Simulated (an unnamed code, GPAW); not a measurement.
# C2 in line between two Ru chains: relaxation, then transmission at several levels

Wanted: T(E) of C2 in line between two Ru chains at a relaxed geometry in two programs, beside the unrelaxed structure.

Method: unnamed-code plane waves; relaxation of the junction with the lead ends held, in the first sound run; inputs show where later runs differ, in GPAW 26.7.0 and the unnamed code.

### Step 1. Set-up

The cell holds 18 atoms: 16 Ru and 2 C. Cell: a = 9.000 Å, b = 9.000 Å, c = 38.457 Å, α = 90.0°, β = 90.0°, γ = 90.0°. Regions: left lead, 8 atoms (8 Ru); channel, 2 atoms (2 C); right lead, 8 atoms (8 Ru). Vacuum lies along a and b. The structure is stacked along c, and the current runs across the ab planes.

### Step 2. Relaxing the atoms

Transmission follows bond lengths closely, so the atoms between the held lead ends are relaxed first, from a slightly shaken start that lets symmetry break.

File input.yaml:

```yaml
crystal:
  lattice:
    - [9.0, 0.0, 0.0]
    - [0.0, 9.0, 0.0]
    - [0.0, 0.0, 38.457]
  atoms:
    - { symbol: Ru, position: [0.5, 0.5, 0.0292534519] }
    - { symbol: Ru, position: [0.5, 0.5, 0.0877603557] }
    - { symbol: Ru, position: [0.5, 0.5, 0.1462672595] }
    - { symbol: Ru, position: [0.5, 0.5, 0.2047741634] }
    - { symbol: Ru, position: [0.5, 0.5, 0.2632810672] }
    - { symbol: Ru, position: [0.5, 0.5, 0.321787971] }
    - { symbol: Ru, position: [0.4985588666, 0.4962330108, 0.3808205349] }
    - { symbol: Ru, position: [0.4963072847, 0.5067130519, 0.4395226711] }
    - { symbol: C, position: [0.4988024569, 0.5019017191, 0.4851352855] }
    - { symbol: C, position: [0.5094465647, 0.4969224511, 0.5169527579] }
    - { symbol: Ru, position: [0.5017258021, 0.4990681632, 0.5620502365] }
    - { symbol: Ru, position: [0.5016892477, 0.5035874695, 0.6192948755] }
    - { symbol: Ru, position: [0.5, 0.5, 0.678212029] }
    - { symbol: Ru, position: [0.5, 0.5, 0.7367189328] }
    - { symbol: Ru, position: [0.5, 0.5, 0.7952258366] }
    - { symbol: Ru, position: [0.5, 0.5, 0.8537327405] }
    - { symbol: Ru, position: [0.5, 0.5, 0.9122396443] }
    - { symbol: Ru, position: [0.5, 0.5, 0.9707465481] }
kpoints:
  mp_grid: { grid: [1, 1, 2] }
hamiltonian:
  xc: pbe
scf:
  occupations: { method: fermi_dirac, width: 0.1 }
relax:
  f_tol: 0.03
  max_steps: 80
  constraints: [{ sites: [0, 1, 2, 3, 4, 5, 12, 13, 14, 15, 16, 17] }]
```

On the command line:

```console
$ dft run input.yaml --threads 4 --pin off --max-ram 8192MiB --backend cpu --events-out ev --progress --plain --runs-dir out
```

Numbers of over 12 decimals in the logs are rounded to 6 here.

What it wrote:

```text
Engine: dft, x86_64-unknown-linux-gnu
Pseudopotentials: kind: paw
Pseudopotential: Ru, paw, valence charge 16, recommended cutoff 420 eV (normal), Ru.paw
Pseudopotential: C, paw, valence charge 4, recommended cutoff 420 eV (normal), C.paw
Functional definition: PBE
  parameter kappa = 0.804
  parameter beta = 0.066725
  exchange = pbe_x(kappa = kappa, mu = beta*pi^2/3)
  correlation = pbe_c(beta = beta)
Crystal: 18 atoms, lattice volume = 3115.017 Å³
Basis set: ecut = 420 eV, 60781 PW (Γ), exchange–correlation on 128×128×540 points (8 copies of the dense FFT grid, shifted against one another)
Bands: 159, of which v1, the nominal top of the filled ones, is band 132 counted from 1 (131 counted from 0)
Symmetry: 1 space group operations
Space group: P1 (ITA 1), of the structure as read, at distance tolerance 1.5e-4 Å
k-points: 2
Non-local potential: Ru, projectors of the file, l = 0: 3, l = 1: 2, l = 2: 2, l = 3: 1
Non-local potential: C, projectors of the file, l = 0: 2, l = 1: 2, l = 2: 1
PAW form: soft (Blöchl's): semilocal exchange-correlation on the pseudo side does not see the compensation charge
PAW one-centre angular grid: Ru, 590 points (default); XC on 64 Gauss nodes
PAW one-centre angular grid: C, 110 points (default); XC on 64 Gauss nodes
Initial density: superposition of atomic densities (neutral atoms: chi_scale 0, normalization atom), corrected by the library's trained network
Initial wavefunctions: pseudopotential atomic-orbital guess
Functional: x = pbe(κ = 0.804, μ = 0.219515), c = pbe(β = 0.066725)
SCF iter   1: F=—  HF=-94491.754021 eV  |F-HF|=—  |Δ(HF+E_count)|=         —  Δρ=8.05e-3  dr2=8.86e0  ethr=1.77e-3  ⟨swp⟩=7.0  Hψ=1119  notcnv=0
preconditioner: auto → LDOS  [metal: Δε(μ)=0.039 eV  Ē_g=2.967 eV  σ=0.100 eV  W_gap=0.10  n_scr=330 (ndim 8)  ℏωp=7.8 eV  f_vac=0.747  D(μ)=62.26/eV (n_scr^D=346)  β→1.0]
SCF iter   2: F=—  HF=-94491.731065 eV  |F-HF|=—  |Δ(HF+E_count)|=   2.30e-2  Δρ=4.80e-3  dr2=3.60e-1  ethr=1.77e-3  ⟨swp⟩=2.0  Hψ=389  notcnv=0
SCF iter   3: F=—  HF=-94491.704122 eV  |F-HF|=—  |Δ(HF+E_count)|=   2.69e-2  Δρ=2.67e-3  dr2=2.98e-1  ethr=1.36e-4  ⟨swp⟩=2.0  Hψ=608  notcnv=0
SCF iter   4: F=—  HF=-94491.678552 eV  |F-HF|=—  |Δ(HF+E_count)|=   2.56e-2  Δρ=1.18e-3  dr2=6.27e-2  ethr=1.13e-4  ⟨swp⟩=1.0  Hψ=366  notcnv=0
SCF iter   5: F=—  HF=-94491.673170 eV  |F-HF|=—  |Δ(HF+E_count)|=   5.38e-3  Δρ=3.39e-4  dr2=7.45e-3  ethr=2.37e-5  ⟨swp⟩=1.0  Hψ=318  notcnv=0
SCF iter   6: F=—  HF=-94491.674532 eV  |F-HF|=—  |Δ(HF+E_count)|=   1.36e-3  Δρ=8.29e-5  dr2=4.46e-4  ethr=2.82e-6  ⟨swp⟩=2.0  Hψ=373  notcnv=0
SCF iter   7: F=—  HF=-94491.674602 eV  |F-HF|=—  |Δ(HF+E_count)|=   6.92e-5  Δρ=3.11e-5  dr2=5.96e-5  ethr=1.69e-7  ⟨swp⟩=2.0  Hψ=481  notcnv=0
SCF iter   8: F=-94491.674617 eV  HF=-94491.674625 eV  |F-HF|=8.22e-6  |Δ(HF+E_count)|=   2.35e-5  Δρ=1.51e-5  dr2=1.22e-5  ethr=8.52e-9  ⟨swp⟩=5.0  Hψ=1110  notcnv=0
SCF 1 converged in 8 iterations: F = -94491.674617 eV  dr2 = 1.22e-5
  greatest PAW one-centre occupation: 1.000 electrons in one spin orbital (limit 2), on the Ru atom at site 11 (counted from 0), in its partial waves of l = 0
relax step   1: F+E_penalty+E_count = -94491.67461693 eV  Δ(F+E_penalty+E_count) = +0.000e0 eV  max|allowed force component| = 5.000e0 eV/Å  Δτ_max = 0.0000 Å  (8 SCF iters, dr2 threshold 2.25e-5 eV, accepted)
Initial density: handed on by an earlier stage of this run
Initial wavefunctions: those handed on with the density
iter 1 solved again at ethr=3.82e-4 eV; its pass at ethr=3.10e-3 eV (dr2=1.01e0 eV) is discarded
SCF iter   1: F=—  HF=-94492.568251 eV  |F-HF|=—  |Δ(HF+E_count)|=         —  Δρ=5.32e-3  dr2=9.66e-1  ethr=3.82e-4  ⟨swp⟩=1.0  Hψ=1000  notcnv=0
preconditioner: auto → LDOS  [metal: Δε(μ)=0.047 eV  Ē_g=2.978 eV  σ=0.100 eV  W_gap=0.12  n_scr=330 (ndim 8)  ℏωp=7.8 eV  f_vac=0.756  D(μ)=59.50/eV (n_scr^D=346)  β→1.0]
SCF iter   2: F=—  HF=-94492.467421 eV  |F-HF|=—  |Δ(HF+E_count)|=   1.01e-1  Δρ=1.70e-3  dr2=1.13e-1  ethr=3.66e-4  ⟨swp⟩=2.0  Hψ=505  notcnv=0
SCF iter   3: F=—  HF=-94492.461652 eV  |F-HF|=—  |Δ(HF+E_count)|=   5.77e-3  Δρ=8.56e-4  dr2=2.77e-2  ethr=4.27e-5  ⟨swp⟩=2.0  Hψ=556  notcnv=0
SCF iter   4: F=—  HF=-94492.459466 eV  |F-HF|=—  |Δ(HF+E_count)|=   2.19e-3  Δρ=1.82e-4  dr2=1.55e-3  ethr=1.05e-5  ⟨swp⟩=2.0  Hψ=446  notcnv=0
SCF iter   5: F=—  HF=-94492.459441 eV  |F-HF|=—  |Δ(HF+E_count)|=   2.50e-5  Δρ=6.30e-5  dr2=2.12e-4  ethr=5.88e-7  ⟨swp⟩=2.0  Hψ=574  notcnv=0
SCF iter   6: F=-94492.459509 eV  HF=-94492.459520 eV  |F-HF|=1.13e-5  |Δ(HF+E_count)|=   7.91e-5  Δρ=3.10e-5  dr2=5.70e-5  ethr=3.79e-8  ⟨swp⟩=4.0  Hψ=1178  notcnv=0
SCF 2 converged in 6 iterations: F = -94492.459509 eV  dr2 = 5.70e-5
relax step   2: F+E_penalty+E_count = -94492.45950911 eV  Δ(F+E_penalty+E_count) = -7.849e-1 eV  max|allowed force component| = 2.676e0 eV/Å  Δτ_max = 0.1500 Å  (6 SCF iters, dr2 threshold 1.00e-4 eV, accepted)
iter 1 solved again at ethr=3.47e-4 eV; its pass at ethr=3.10e-3 eV (dr2=9.17e-1 eV) is discarded
SCF iter   1: F=—  HF=-94493.032150 eV  |F-HF|=—  |Δ(HF+E_count)|=         —  Δρ=5.51e-3  dr2=7.99e-1  ethr=3.47e-4  ⟨swp⟩=1.0  Hψ=1010  notcnv=0
preconditioner: auto → LDOS  [metal: Δε(μ)=0.006 eV  Ē_g=3.011 eV  σ=0.100 eV  W_gap=0.02  n_scr=330 (ndim 8)  ℏωp=7.8 eV  f_vac=0.756  D(μ)=54.44/eV (n_scr^D=320)  β→1.0]
SCF iter   2: F=—  HF=-94492.984523 eV  |F-HF|=—  |Δ(HF+E_count)|=   4.76e-2  Δρ=3.03e-3  dr2=2.70e-1  ethr=3.03e-4  ⟨swp⟩=2.0  Hψ=604  notcnv=0
SCF iter   3: F=—  HF=-94492.937673 eV  |F-HF|=—  |Δ(HF+E_count)|=   4.68e-2  Δρ=8.59e-4  dr2=3.96e-2  ethr=1.02e-4  ⟨swp⟩=2.0  Hψ=626  notcnv=0
SCF iter   4: F=—  HF=-94492.935461 eV  |F-HF|=—  |Δ(HF+E_count)|=   2.21e-3  Δρ=2.33e-4  dr2=2.92e-3  ethr=1.50e-5  ⟨swp⟩=2.0  Hψ=433  notcnv=0
SCF iter   5: F=—  HF=-94492.935318 eV  |F-HF|=—  |Δ(HF+E_count)|=   1.43e-4  Δρ=8.26e-5  dr2=3.72e-4  ethr=1.11e-6  ⟨swp⟩=2.0  Hψ=576  notcnv=0
SCF iter   6: F=-94492.935389 eV  HF=-94492.935413 eV  |F-HF|=2.39e-5  |Δ(HF+E_count)|=   9.56e-5  Δρ=3.44e-5  dr2=7.51e-5  ethr=3.79e-8  ⟨swp⟩=3.0  Hψ=1188  notcnv=0
SCF 3 converged in 6 iterations: F = -94492.935389 eV  dr2 = 7.51e-5
  greatest PAW one-centre occupation: 0.999 electrons in one spin orbital (limit 2), on the Ru atom at site 11 (counted from 0), in its partial waves of l = 0
relax step   3: F+E_penalty+E_count = -94492.93538949 eV  Δ(F+E_penalty+E_count) = -4.759e-1 eV  max|allowed force component| = 1.810e0 eV/Å  Δτ_max = 0.1956 Å  (6 SCF iters, dr2 threshold 1.00e-4 eV, accepted)
[... from here on, the SCF cycles and remarks between the steps are left out ...]
relax step   4: F+E_penalty+E_count = -94493.30546838 eV  Δ(F+E_penalty+E_count) = -3.701e-1 eV  max|allowed force component| = 5.631e-1 eV/Å  Δτ_max = 0.1959 Å  (7 SCF iters, dr2 threshold 1.00e-4 eV, accepted)
relax step   5: F+E_penalty+E_count = -94493.48836963 eV  Δ(F+E_penalty+E_count) = -1.829e-1 eV  max|allowed force component| = 7.672e-1 eV/Å  Δτ_max = 0.1958 Å  (7 SCF iters, dr2 threshold 3.07e-5 eV, accepted)
relax step   6: F+E_penalty+E_count = -94493.55199040 eV  Δ(F+E_penalty+E_count) = -6.362e-2 eV  max|allowed force component| = 9.674e-1 eV/Å  Δτ_max = 0.1918 Å  (7 SCF iters, dr2 threshold 5.70e-5 eV, accepted)
relax step   7: F+E_penalty+E_count = -94493.58554553 eV  Δ(F+E_penalty+E_count) = -3.356e-2 eV  max|allowed force component| = 1.212e-1 eV/Å  Δτ_max = 0.2000 Å  (7 SCF iters, dr2 threshold 1.00e-4 eV, accepted)
relax step   8: F+E_penalty+E_count = -94493.58591002 eV  Δ(F+E_penalty+E_count) = -3.645e-4 eV  max|allowed force component| = 1.189e-1 eV/Å  Δτ_max = 0.1051 Å  (8 SCF iters, dr2 threshold 9.18e-7 eV, accepted)
relax step   9: F+E_penalty+E_count = -94493.59470119 eV  Δ(F+E_penalty+E_count) = -8.791e-3 eV  max|allowed force component| = 3.614e-2 eV/Å  Δτ_max = 0.1473 Å  (9 SCF iters, accepted)
relax step  10: F+E_penalty+E_count = -94493.59735546 eV  Δ(F+E_penalty+E_count) = -2.654e-3 eV  max|allowed force component| = 1.852e-2 eV/Å  Δτ_max = 0.0702 Å  (8 SCF iters, accepted)
relax step  11: F+E_penalty+E_count = -94493.58215660 eV  Δ(F+E_penalty+E_count) = +1.520e-2 eV  max|allowed force component| = 2.747e-1 eV/Å  Δτ_max = 0.1954 Å  (10 SCF iters, rejected (line search))
relax step  12: F+E_penalty+E_count = -94493.59824347 eV  Δ(F+E_penalty+E_count) = -8.880e-4 eV  max|allowed force component| = 1.458e-2 eV/Å  Δτ_max = 0.0455 Å  (9 SCF iters, accepted)
relax step  13: F+E_penalty+E_count = -94493.59883795 eV  Δ(F+E_penalty+E_count) = -5.945e-4 eV  max|allowed force component| = 5.566e-2 eV/Å  Δτ_max = 0.0976 Å  (9 SCF iters, accepted)
relax step  14: F+E_penalty+E_count = -94493.59916509 eV  Δ(F+E_penalty+E_count) = -3.271e-4 eV  max|allowed force component| = 2.856e-2 eV/Å  Δτ_max = 0.0813 Å  (7 SCF iters, dr2 threshold 1.92e-6 eV, accepted)
relax step  15: F+E_penalty+E_count = -94493.59916530 eV  Δ(F+E_penalty+E_count) = -2.125e-7 eV  max|allowed force component| = 2.858e-2 eV/Å  Δτ_max = 0.0000 Å  (3 SCF iters, accepted)
SCF iter   1: F=—  HF=-94493.602255 eV  |F-HF|=—  |Δ(HF+E_count)|=         —  Δρ=1.07e-3  dr2=1.27e-2  ethr=8.44e-5  ⟨swp⟩=3.0  Hψ=620  notcnv=0
preconditioner: auto → LDOS  [metal: Δε(μ)=0.003 eV  Ē_g=2.909 eV  σ=0.100 eV  W_gap=0.01  n_scr=330 (ndim 8)  ℏωp=7.8 eV  f_vac=0.754  D(μ)=54.08/eV (n_scr^D=312)  β→1.0]
SCF iter   2: F=—  HF=-94493.600540 eV  |F-HF|=—  |Δ(HF+E_count)|=   1.72e-3  Δρ=5.04e-4  dr2=5.16e-3  ethr=4.82e-6  ⟨swp⟩=2.5  Hψ=658  notcnv=0
SCF iter   3: F=—  HF=-94493.599073 eV  |F-HF|=—  |Δ(HF+E_count)|=   1.47e-3  Δρ=1.03e-4  dr2=2.98e-4  ethr=1.96e-6  ⟨swp⟩=2.0  Hψ=577  notcnv=0
SCF iter   4: F=—  HF=-94493.599067 eV  |F-HF|=—  |Δ(HF+E_count)|=   6.10e-6  Δρ=2.82e-5  dr2=2.82e-5  ethr=1.13e-7  ⟨swp⟩=2.0  Hψ=498  notcnv=0
SCF iter   5: F=—  HF=-94493.600168 eV  |F-HF|=—  |Δ(HF+E_count)|=   1.10e-3  Δρ=1.31e-5  dr2=4.36e-6  ethr=1.07e-8  ⟨swp⟩=2.0  Hψ=498  notcnv=0
SCF iter   6: F=—  HF=-94493.600169 eV  |F-HF|=—  |Δ(HF+E_count)|=   1.76e-6  Δρ=3.39e-6  dr2=6.70e-7  ethr=1.65e-9  ⟨swp⟩=2.0  Hψ=498  notcnv=0
SCF iter   7: F=-94493.600170 eV  HF=-94493.600170 eV  |F-HF|=1.77e-8  |Δ(HF+E_count)|=   2.46e-7  Δρ=1.21e-6  dr2=6.53e-8  ethr=3.79e-11  ⟨swp⟩=4.0  Hψ=1342  notcnv=0
SCF 16 converged in 7 iterations: F = -94493.600170 eV  dr2 = 6.53e-8
relax step  16: F+E_penalty+E_count = -94493.60016961 eV  Δ(F+E_penalty+E_count) = -1.004e-3 eV  max|allowed force component| = 2.474e-2 eV/Å  Δτ_max = 0.0460 Å  (7 SCF iters, accepted)
SCF converged after 7 iterations
Free energy (F): -94493.600170 eV
Harris-Foulkes:  -94493.600170 eV  (|F-HF|=1.77e-8)
Internal energy: -94491.880897 eV  (E = F + TS)
E sigma→0 (E₀):  -94492.740533 eV
Entropy (-TS):   -1.719273 eV (-95.515 meV/atom)
Fermi energy:    -3.003883 eV
--- Per-component energies (eV) ---
  E_band       = -7431.244196
  E_kinetic    = 8395.715852
  E_local      = -84029.774915  (includes V_loc(G=0)·N_el)
  E_nonlocal   = 5627.316176
  E_hartree    = 35016.936789
  E_xc         = -3072.528945
  E_vxc        = -3844.443024  (∫ρ·V_xc dr)
  E_paw        = -55604.267819  (= ΣΔE_a)
  E_vpaw       = -3613.926507  (= ΣTr[D̂ρ^β])
  E_aug_tail   = -0.002764  (compensation charges beyond the density's cutoff)
  E_ewald      = -825.275272
  E_smearing   = -1.719273  (= −TS)
  E_closure    = -0.000000  (closes the sum)
  Σ components = -94493.600170   (vs F -94493.600170, Δ=0.00e0)
--- Forces (eV/Å), atoms counted from 1 ---
  atom   1  Ru     0.00642567    -0.00236406     0.09226644
  atom   2  Ru    -0.01736560     0.00633315    -0.05818505
  atom   3  Ru    -0.01340393     0.00466990    -0.03828651
  atom   4  Ru     0.05980574    -0.02144150     0.14711935
  atom   5  Ru     0.19163384    -0.06874156     0.03191928
  atom   6  Ru    -0.23141111     0.08538965     0.55035826
  atom   7  Ru     0.00533944    -0.00329155     0.01223826
  atom   8  Ru    -0.00366786     0.00367686    -0.01192128
  atom   9  C     -0.00202817    -0.01397974     0.02474057
  atom  10  C      0.00376652     0.01309138    -0.01018245
  atom  11  Ru    -0.00023878    -0.00263376    -0.01201036
  atom  12  Ru     0.00505832    -0.00437425    -0.00106919
  atom  13  Ru    -0.23109546     0.08468459    -0.55006887
  atom  14  Ru     0.19160011    -0.06827760    -0.03315516
  atom  15  Ru     0.05975152    -0.02141231    -0.14866380
  atom  16  Ru    -0.01320403     0.00473678     0.03886895
  atom  17  Ru    -0.01754154     0.00621888     0.05864768
  atom  18  Ru     0.00658498    -0.00229234    -0.09262622
  max |Σ_I F_I| component: 1.01e-5 eV/Å
--- Relaxed structure (16 steps of the walk, 15 accepted, 0 SCFs on fresh bases) ---
  F+E_penalty+E_count = -94493.60016961 eV   max|allowed force component| = 2.474e-2 eV/Å
  atoms:
    - { symbol: Ru, position: [0.5, 0.5, 0.0292534519] }
    - { symbol: Ru, position: [0.5, 0.5, 0.0877603557] }
    - { symbol: Ru, position: [0.5, 0.5, 0.1462672595] }
    - { symbol: Ru, position: [0.5, 0.5, 0.2047741634] }
    - { symbol: Ru, position: [0.5, 0.5, 0.263281] }
    - { symbol: Ru, position: [0.5, 0.5, 0.321787971] }
    - { symbol: Ru, position: [0.573837, 0.473588, 0.379321] }
    - { symbol: Ru, position: [0.485060, 0.506009, 0.431354] }
    - { symbol: C, position: [0.526987, 0.491000, 0.483119] }
    - { symbol: C, position: [0.526724, 0.490552, 0.516861] }
    - { symbol: Ru, position: [0.484802, 0.505947, 0.568666] }
    - { symbol: Ru, position: [0.573839, 0.473762, 0.620653] }
    - { symbol: Ru, position: [0.5, 0.5, 0.678212029] }
    - { symbol: Ru, position: [0.5, 0.5, 0.7367189328] }
    - { symbol: Ru, position: [0.5, 0.5, 0.7952258366] }
    - { symbol: Ru, position: [0.5, 0.5, 0.8537327405] }
    - { symbol: Ru, position: [0.5, 0.5, 0.9122396443] }
    - { symbol: Ru, position: [0.5, 0.5, 0.9707465481] }
```

Run time: 2.6 min. Hardware: 4 threads of AMD EPYC 7R13 (Zen 3), shared host; peak memory 4.6 GiB; 9.9 min of CPU time.

The steps of the relaxation:

| step | energy less that of the first step (eV) | largest force component (eV/Å) |
| --- | --- | --- |
| 1 | 0.0000 | 4.9997 |
| 2 | -0.7849 | 2.6756 |
| 3 | -1.2608 | 1.8099 |
| 4 | -1.6309 | 0.5631 |
| 5 | -1.8138 | 0.7672 |
| 6 | -1.8774 | 0.9674 |
| 7 | -1.9109 | 0.1212 |
| 8 | -1.9113 | 0.1189 |
| 9 | -1.9201 | 0.0361 |
| 10 | -1.9227 | 0.0185 |
| 11 | -1.9075 | 0.2747 |
| 12 | -1.9236 | 0.0146 |
| 13 | -1.9242 | 0.0557 |
| 14 | -1.9245 | 0.0286 |
| 15 | -1.9245 | 0.0286 |
| 16 | -1.9256 | 0.0247 |

Relaxation step 11 was tried and not accepted.

The atoms that moved most (Å):

```
atom      dx      dy      dz  length
 Ru7   0.678  -0.204  -0.058   0.710
Ru12   0.649  -0.268   0.052   0.705
 Ru8  -0.101  -0.006  -0.314   0.330
Ru11  -0.152   0.062   0.254   0.303
  C9   0.254  -0.098  -0.078   0.283
 C10   0.155  -0.057  -0.004   0.166
```

This step gave:

- free energy: -94493.6002 eV
- smearing term TS: 1.719 eV
- symmetry operations: 1

The relaxation lowered the energy of the cell by 1.93 eV.

(Continued in part 2 of 4.)

[Logs are printed without paths, hosts, clocks, repeated set-up lines and the standing remarks that a program may print on its own settings, such as how far it seeks lower states.]

[Hosts, paths, dates, database ids (printed as entryN), source tags and the programs' standing remarks are cut or masked in the printed files.]
